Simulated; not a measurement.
## What a trial cell of ScAg₃Pd₃ relaxes into

Level of theory: DFT PBE, scalar-relativistic, plane waves, PAW. Cutoff 420 eV, Γ-centred k mesh, Gaussian smearing, no spin polarisation in the final step.

ScAg₃Pd₃ was placed on the sites of a reported Ca3PCl3 cell (Pm-3m, No. 221), with Sc in place of P, Ag in place of Ca, Pd in place of Cl, at a guessed volume.

```
Sc Ag Pd
1.0
     5.03190    0.00000    0.00000
     0.00000    5.03190    0.00000
     0.00000    0.00000    5.03190
Sc Ag Pd
1 3 3
Direct
  0.00000 0.00000 0.00000
  0.50000 0.00000 0.00000
  0.00000 0.50000 0.00000
  0.00000 0.00000 0.50000
  0.00000 0.50000 0.50000
  0.50000 0.00000 0.50000
  0.50000 0.50000 0.00000
```

Steps on the 4×4×4 mesh (7 atoms). 5 of 5 steps are shown, and the free energy counts from the last. Trial steps that were taken back and renewals of the plane-wave basis can be among the rows.

```tsv
step	ΔF (meV/atom)	V (Å³/atom)	P (GPa)
1	182.9	18.20	19.82
2	6.8	20.99	2.71
3	1.5	21.52	0.73
4	1.0	21.72	0.04
5	0.0	21.72	0.09
```

A final relaxation ran on a 8×8×8 mesh. The relaxed crystal, Pm-3m (No. 221):

Space group Pm-3m (No. 221). a = 5.337 Å, b = 5.337 Å, c = 5.337 Å, α = 90.00°, β = 90.00°, γ = 90.00°
| atom | site | symmetry | x | y | z |
| --- | --- | --- | --- | --- | --- |
| Sc | 1a | m-3m | 0.0000 | 0.0000 | 0.0000 |
| Ag | 3d | 4/mm.m | 0.5000 | 0.0000 | 0.0000 |
| Pd | 3c | 4/mm.m | 0.0000 | 0.5000 | 0.5000 |

```json
{"Volume per atom": "21.72 Å³", "Density": "7.51 g/cm³", "Energy over the elements": "0.53 eV/atom", "Gap on the 8×8×8 mesh": "0 eV (a metal)"}
```

The zero of energy is the elements' standard structures at the same level; no fitted shifts are applied.

The final run used a 8×8×8 mesh on its 7-atom cell and 0.10 eV smearing. For metals, differences of a few meV/atom aren't resolved.

A structure relaxed within its symmetry needn't be a true minimum.

Cost: 3 runs of about 1.9 core-minutes in all, on Intel Xeon Platinum 8259CL (Skylake/Cascade Lake) (shared hosts).